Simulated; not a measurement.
Below is a relaxed structure of GeSb2O. The cell was found from a structure generator's guess, not taken from experiment.

The calculation used DFT PBE, scalar-relativistic, plane waves, PAW. Cutoff 420 eV, Γ-centred mesh, Gaussian smearing, no spin polarisation.

```cif
data_structure
_symmetry_space_group_name_H-M 'P 1'
_symmetry_Int_Tables_number 1
_cell_length_a 3.2094
_cell_length_b 3.2094
_cell_length_c 9.9825
_cell_angle_alpha 90.000
_cell_angle_beta 90.000
_cell_angle_gamma 120.000
_cell_volume 89.04
loop_
_atom_site_label
_atom_site_type_symbol
_atom_site_fract_x
_atom_site_fract_y
_atom_site_fract_z
_atom_site_occupancy
Ge1 Ge 0.00000 0.00000 0.50000 1
Sb1 Sb 0.00000 0.00000 0.80084 1
Sb2 Sb 0.00000 0.00000 0.19916 1
O1 O 0.00000 0.00000 0.00000 1
```

The zero of energy is the elements' standard structures at the same level (O₂ as a molecule); no fitted shifts are applied.

Q: What space group does it have?

A: P6/mmm (No. 191). Conventional cell: a = 3.209 Å, c = 9.982 Å. Around Ge lie 2 Sb at 3.00 Å and 6 Ge at 3.21 Å; Sb is surrounded by 1 O at 1.99 Å and 1 Ge at 3.00 Å; around O lie 2 Sb at 1.99 Å.

Q: What is its formation energy per atom?

A: −0.07 eV/atom.

Q: Is it a metal?

A: Yes, bands cross the Fermi level on the 18×18×6 mesh.

The last run used an 18×18×6 mesh (in the run's order of axes) for its 4-atom cell and Gaussian smearing of 0.10 eV. Spin–orbit coupling, which can matter for Sb, is left out. Symmetry constrained the relaxation, so the result can be a saddle point. Another cell of GeSb2O relaxed alike, in Amm2, lies 125 meV/atom lower, so this cell isn't the stable form at this level.

Wall time of the runs with 4 atoms in the input, where recorded: PBE single point, 3.9 s; PBE cell relaxation (3 runs), 68 s to 8.5 min each. They ran on one thread of Intel Xeon at 2.7 GHz. Launch command: `dft run input.yaml --threads 1 --pin off --max-ram 2560MiB --backend cpu --events-out ev --progress --plain --runs-dir out`. This isn't a like-for-like benchmark. The hosts were shared, and the program was a development build.
